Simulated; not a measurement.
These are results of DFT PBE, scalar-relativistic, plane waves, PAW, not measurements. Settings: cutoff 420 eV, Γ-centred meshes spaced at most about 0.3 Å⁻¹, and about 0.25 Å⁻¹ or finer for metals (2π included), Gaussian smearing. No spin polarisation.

Each guess is relaxed in cell and atoms at zero pressure, on a coarse mesh first where it starts far from rest and then on a converged one. The steps can't lower the symmetry of the start, but it can rise. Energies are static (0 K, no zero-point motion).

Two unrelaxed guesses for Li2Hf2O:

A.

```yaml
crystal:
  lattice:
    - [-1.88232, 1.88232, 4.86469]
    - [1.88232, -1.88232, 4.86469]
    - [1.88232, 1.88232, -4.86469]
  atoms:
    - { symbol: Li, position: [0.75000, 0.25000, 0.50000] }
    - { symbol: Li, position: [0.25000, 0.75000, 0.50000] }
    - { symbol: Hf, position: [0.37729, 0.37729, 0.00000] }
    - { symbol: Hf, position: [0.62271, 0.62271, 0.00000] }
    - { symbol: O, position: [0.00000, 0.00000, 0.00000] }
```

B.

```yaml
crystal:
  lattice:
    - [3.76650, 0.00000, 0.00000]
    - [-1.88325, 3.26188, 0.00000]
    - [0.00000, 0.00000, 6.24002]
  atoms:
    - { symbol: Li, position: [0.33333, 0.66667, 0.25712] }
    - { symbol: Li, position: [0.66667, 0.33333, 0.74288] }
    - { symbol: Hf, position: [0.33333, 0.66667, 0.63206] }
    - { symbol: Hf, position: [0.66667, 0.33333, 0.36794] }
    - { symbol: O, position: [0.00000, 0.00000, 0.00000] }
```

Problem. Do they relax into the same structure? If not, which is lower?

Solution. No. B ends lower, by 0.57 eV/atom. A: I4/mmm at 13.8 Å³/atom → I4/mmm at 14.6 Å³/atom; B: P-3m1 at 15.3 Å³/atom → P-3m1 at 16.5 Å³/atom. Counting Hf or Li atoms around O (for each partner element, those within 1.25 times its shortest distance or 1.15 times the sum of covalent radii, where it is the nearest in units of that sum or under 1.3), the end of A has O 8 and the end of B has O 6. End of A. Conventional cell: a = 3.025 Å, c = 15.944 Å. Li has 4 Li at 2.14 Å and 4 Hf at 2.97 Å; Hf has 4 O at 2.57 Å, 5 Hf at 2.86–3.02 Å and 4 Li at 2.97 Å; O has 8 Hf at 2.57 Å and 4 O at 3.02 Å. End of B. Conventional cell: a = 3.134 Å, c = 9.729 Å. Li has 3 O at 1.94 Å, 3 Li at 2.29 Å, 6 Li at 3.13 Å and 3 Hf at 3.49 Å; Hf has 9 Hf at 2.97–3.13 Å and 3 Li at 3.49 Å; around O lie 6 Li at 1.94 Å.

Ends held by symmetry can be saddle points. Neither end is the lowest form computed: that has space group Cmmm (No. 65) and lies 54 meV/atom below the better end. These runs have no spin–orbit coupling, which can matter for Hf. Some structure types and database cells were kept out of the candidates from the start, so a known form may be missing.
